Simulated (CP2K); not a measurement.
TaTe:

```
Ta Te
1.0
     3.61695    0.00000    0.00000
     0.00000    3.61695    0.00000
     0.00000    0.00000    3.61695
Ta Te
1 1
Direct
  0.00000 0.00000 0.00000
  0.50000 0.50000 0.50000
```

The cell was built by a generator and needn't be a form met in nature.

Base run:

* Program: CP2K 2026.2
* Functional: PBE
* Potentials or basis: GTH_POTENTIALS Ta GTH-PBE-q13, Te GTH-PBE-q6; DZVP-MOLOPT-SR-GTH basis
* Density cutoff: 6123 eV
* k mesh: 7 × 7 × 7
* Occupations: fermi-dirac, width 0.05 eV
* Spin: no spin polarisation

Its results: band gap on the k mesh none (metal or under the smearing width); pressure -15.1 GPa.

Task: The run is repeated on the same cell with these changes: functional from PBE to r2SCAN; density cutoff from 6123 eV to 9184 eV; cutoff of the grids from 450 Ry to 675 Ry. What comes out?

Result: Band gap on the k mesh none (metal or under the smearing width); pressure -16.0 GPa.

Caveats: spin-orbit coupling is left out, which moves the levels of the heavy elements; the basis of atomic orbitals isn't converged, which shifts pressures, moduli and gaps; the potentials were made for another functional, which shifts forces and pressure (some runs).

Wall-clock times with 2 atoms in the input: PBE band structure, 16 s; r2SCAN band structure, 62 s. They ran on one thread of Arm Neoverse V1. Launch command: `OMP_NUM_THREADS=1 cp2k.psmp -i tate_bands.inp -o tate_bands.out`. Each time covers all that its run computed. The hosts were shared, so the times are rough.
